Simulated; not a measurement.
Theory: DFT PBE, scalar-relativistic, plane waves, PAW. Settings: cutoff 420 eV, Γ-centred meshes spaced at most about 0.3 Å⁻¹ (2π included), Gaussian smearing. No spin polarisation in the final relaxations.

These are static total energies at zero pressure.

Two relaxed structures of BeH2:

1. Space group P2_1 (No. 4), monoclinic, a = 6.563 Å, b = 4.033 Å, c = 6.714 Å, β = 118.5°. Be on its first site has 4 H at 1.42–1.43 Å; Be on its second site is surrounded by 4 H at 1.42–1.43 Å; Be on its third site is surrounded by 4 H at 1.43 Å; H on its first site is surrounded by 2 Be at 1.43 Å; H on its second site has 2 Be at 1.43 Å; 4 more sites not described.

2. Space group P4_1 (No. 76), tetragonal, a = 5.172 Å, c = 4.054 Å. Be has 4 H at 1.42–1.43 Å; H on its first site has 2 Be at 1.43 Å; H on its second site is surrounded by 2 Be at 1.42 Å.

Question: Which form is favoured at zero pressure, and by what margin per atom?

Answer: Cell 1 is lower, by 7 meV/atom. Cell 1 has space group P2_1 (No. 4), 8.7 Å³/atom and a gap of 5.78 eV on its mesh; cell 2 has space group P4_1 (No. 76), 9.0 Å³/atom and a gap of 5.96 eV. The denser one is the lower, and pressure would at first widen the difference. Both come from invented guesses. The part of the Crystallography Open Database at hand lists BeH2 in space group No. 72, which no cell shown has.

Kohn–Sham gaps at this level usually fall short of measured ones. With hydrogen, zero-point motion can shift such differences by 10 meV/atom or more. Cells relaxed within their symmetry can be saddle points.

Of two of the runs behind this (PBE cell relaxation; inputs of 12 to 18 atoms), the shorter took 12 s of wall time and the longer 64 s, on one thread of Arm Neoverse V1 or Intel Xeon Platinum 8488C (Sapphire Rapids). Launch command: `dft run input.yaml --threads 1 --pin off --max-ram 2560MiB --backend cpu --events-out ev --progress --plain --runs-dir out`. The hosts were shared with other jobs. The program was a development build.
